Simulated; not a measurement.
Computed with an electronic-structure code (plane waves, PAW, 600 eV cutoff): PBE, scalar-relativistic, no spin polarisation, Γ-centred 6×6×6 mesh, 0.05 eV Gaussian smearing. The datasets are the program's generated set soft_2.

A crystal of composition RbXSe2, relaxed at this level of theory, gives this pattern between 10° and 80°.

Cu Kα1 powder pattern (kinematic, no thermal factors).
2θ (°) (relative intensity): 11.00 (35), 22.10 (7), 22.53 (10), 23.43 (14), 26.74 (100), 28.99 (1), 34.34 (13), 37.34 (37), 39.00 (39), 40.64 (10), 43.81 (6), 45.08 (6), 45.28 (7), 45.51 (2), 46.00 (3), 47.25 (7), 47.92 (21), 52.93 (4), 55.09 (12), 57.26 (2), 58.28 (4), 60.08 (2), 61.10 (14), 61.45 (2), 61.85 (2), 62.88 (3), 63.43 (18), 66.22 (4), 67.67 (4), 69.55 (12), 70.20 (1), 70.65 (7), 71.46 (5), 71.76 (2), 72.37 (2), 73.98 (3), 75.05 (2), 76.53 (4), 79.11 (2), 79.61 (3)

Which lattice and cell does the pattern come from?

Trigonal, space group R-3m (No. 166), a = 4.615 Å, b = 4.615 Å, c = 24.113 Å, α = 90.00°, β = 90.00°, γ = 120.00°. The line positions fix the lattice at most, not the space group, and lines under 1 % of the strongest aren't listed; this is the group of the computed cell.

The calculation on RbXSe2, where X is one element, gave:

```
Band gap                                              : 2.52 eV
Smallest direct gap                                   : 2.72 eV
Bader charges                                         : Rb 0.78; X 1.92; Se -1.35 e
f electrons (orthogonalised atomic orbitals)          : X 0.48
Formation energy from the elements (0 K, uncorrected) : -1.81 eV/atom
Bulk modulus (Birch–Murnaghan)                        : 28 GPa
Pressure derivative B0′                               : 4.8
```

Sites: Rb on 3b, X on 3a, Se on 6c.

Which element is X?
A. Ac
B. Th
C. Pa
D. Ra

A. X is Ac, so the compound is RbAcSe2.

This is a trial structure made by placing the elements on a prototype's sites, so it needn't be the stable form.

Kohn–Sham gaps of semilocal functionals lie under measured ones, often by a third or more. Spin–orbit coupling, which matters for such heavy elements, is left out.

Wall-clock times with 4 atoms in the input, where recorded: PBE fixed-volume relaxation (7 runs), 41 to 53 s each; PBE single point, 64 s. They ran on 2 threads of Arm Neoverse V1. Launch command: `dft run input.yaml --threads 2 --pin off --max-ram 3072MiB --backend cpu --events-out ev --progress --plain --runs-dir out`. The times give a sense of scale, and aren't a controlled comparison. The hosts were shared, and the program was a development build.
